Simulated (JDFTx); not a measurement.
Crystal: CuO.

```xyz
2
Lattice="2.8363 0.0000 0.0000 -1.4182 2.4563 0.0000 0.0000 0.0000 2.7681" Properties=species:S:1:pos:R:3 pbc="T T T"
Cu    0.0000    0.0000    0.0000
O     1.4182    0.8188    1.3841
```

Measurements of this composition are mostly on another form, of space group No. 15.

| Item | Value |
| --- | --- |
| Program | JDFTx 1.7.0 (patched build) |
| Task | relaxation of cell and atoms |
| Functional | PBE |
| Potentials or basis | PseudoDojo-SR-PBE-0.5-standard with smoothed tails |
| Cutoff | 1252 eV |
| Density cutoff | 10014 eV |
| k mesh | 6 × 6 × 5 |
| Occupations | fermi-dirac, width 0.05 eV |
| Spin | no spin polarisation |

At the start: pressure -1.1 GPa; volume 9.64 Å³/atom.

Task: Where does the relaxation end?

Result: Over 8 steps the energy falls by 10.5 meV/atom and the volume is 9.66 Å³/atom (+0.2 %); space group P-6m2 (No. 187, to 0.05 Å).

Step by step:
```
step  energy change (eV)  largest force (eV/Å)  pressure (GPa)  volume (Å³)
   1              0.0000                0.0000           -1.07        19.29
   2             -0.0048                0.0000           -0.64        19.25
   3             -0.0191                0.0000            1.21        19.15
   4             -0.0206                0.0000           -0.76        19.39
   5             -0.0210                0.0000            0.27        19.29
   6             -0.0210                0.0000            0.03        19.31
   7             -0.0210                0.0000           -0.01        19.32
   8             -0.0210                0.0000            0.02        19.32
```

Final structure:
```
CELL_PARAMETERS angstrom
2.88407 0.00000 0.00000
-1.44203 2.49768 0.00000
0.00000 0.00000 2.68170
ATOMIC_POSITIONS crystal
Cu 0.00000 0.00000 0.00000
O 0.66667 0.33333 0.50000
```

Caveat: the k mesh is coarse (spacing up to 0.45 Å⁻¹), so the values aren't converged; an odd number of electrons without spin polarisation forces a metal; a magnetic or distorted state may lie lower; the run has no spin polarisation.

Run time: the PBE cell relaxation behind this (2 atoms in its input) took 1.8 min (wall time) on one thread of Intel Xeon Platinum 8375C (Ice Lake). Command: `jdftx -c 1 -i CuO.in -o CuO.out`. The host was shared with other jobs, which can slow a run.
